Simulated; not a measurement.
## CdS — field gradients at the nuclei

The cell is a Materials Project structure (computed, not necessarily an observed phase), ions relaxed with PBE at fixed cell.

```
Cd S
1.0
     4.16884    0.00000    0.00000
    -2.08442    3.61032    0.00000
     0.00000    0.00000    6.77962
Cd S
2 2
Direct
  0.66667 0.33333 0.50022
  0.33333 0.66667 0.00022
  0.66667 0.33333 0.87678
  0.33333 0.66667 0.37678
```

Atom numbers follow the list; atoms alike are taken as one site, whose name carries the number of the first.

Level of theory: DFT, r2SCAN, plane waves and PAW, scalar-relativistic, 500 eV cutoff, Γ-centred 9×9×5 k-points, Fermi–Dirac smearing 0.01 eV.

V_zz is the principal component of the electric field gradient with the largest magnitude, η = (V_xx − V_yy)/V_zz and C_Q = eQV_zz/h.

S-33: I = 3/2, Q = -69.40 mb. Nuclear quadrupole moments: year-2017 set (Pyykkö).

Question: Which values are expected at the nuclei?

Answer: 

```csv
site,atoms (order as listed),first shell,"V_xx, V_yy, V_zz (10²¹ V/m²)",η,C_Q (MHz)
Cd,"1, 2",4 S at 2.55 Å,"-0.14, -0.14, 0.29",0.00,–
S,"3, 4",4 Cd at 2.55 Å,"-0.005, -0.005, 0.011",0.00,-0.018
```

An axis of threefold or higher order runs through Cd and S, so V_zz lies along it and η is zero.

Cd has no stable isotope with a ground-state quadrupole moment in the table, so no C_Q is given.

Without spin–orbit coupling (the program notes it for Cd) the gradients can shift by some per cent, and by up to a factor of two, as the program warns.

Timing: the run behind this (4 atoms in its input) took 64 s (wall time) on one thread of Arm Neoverse N1, with a peak memory of 0.56 GiB. Launch command: `dft run input.yaml --threads 1 --pin off --max-ram 3072MiB --backend cpu --events-out ev --progress --plain --runs-dir out`. The host was shared with other jobs. The program was a development build.
